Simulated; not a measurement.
LaAs, a known structure type with other elements, at an estimated volume

```xyz
2
Lattice="0.0000 3.0426 3.0426 3.0426 0.0000 3.0426 3.0426 3.0426 0.0000" Properties=species:S:1:pos:R:3 pbc="T T T"
La    0.0000    0.0000    0.0000
As    3.0426    3.0426    3.0426
```

Level: PBE, no spin polarisation; 420 eV; 10×10×10 Γ-centred mesh; fermi-dirac occupations (width 0.1238 eV); the program, fixed geometry.

Q: Give the Bader charges.

A: Bader charges in e: La +1.54, As -1.54. In the mean La gives up most and As takes most.

Q: Are the atoms at rest?

A: The forces vanish by the symmetry of the sites.

Q: Is it stable against the elements?

A: -1.55 eV an atom against the elements' usual phases (free molecules for gases, crystals otherwise, with no correction for O₂ or N₂), so it is bound against them; other compounds may still compete. Relaxing would lower it.

Q: Metal or insulator?

A: It is a metal, with about 0.11 states/eV a cell as the mean within 0.25 eV of the Fermi level, mostly As p (46 %), La d (39 %) and La f (13 %).

Q: What does the stress say?

A: The pressure is 3.8 GPa (compression positive), so with the atoms held at these fractions the cell would first expand.

Origin: a known structure type with other elements, at an estimated volume, so it need not be a known compound. Caveats: f levels without a U or exact exchange are poorly placed.

Cost: the run behind this (2 atoms in its input) took 8.3 s of wall time on one thread (processor not recorded). The program was a development build.
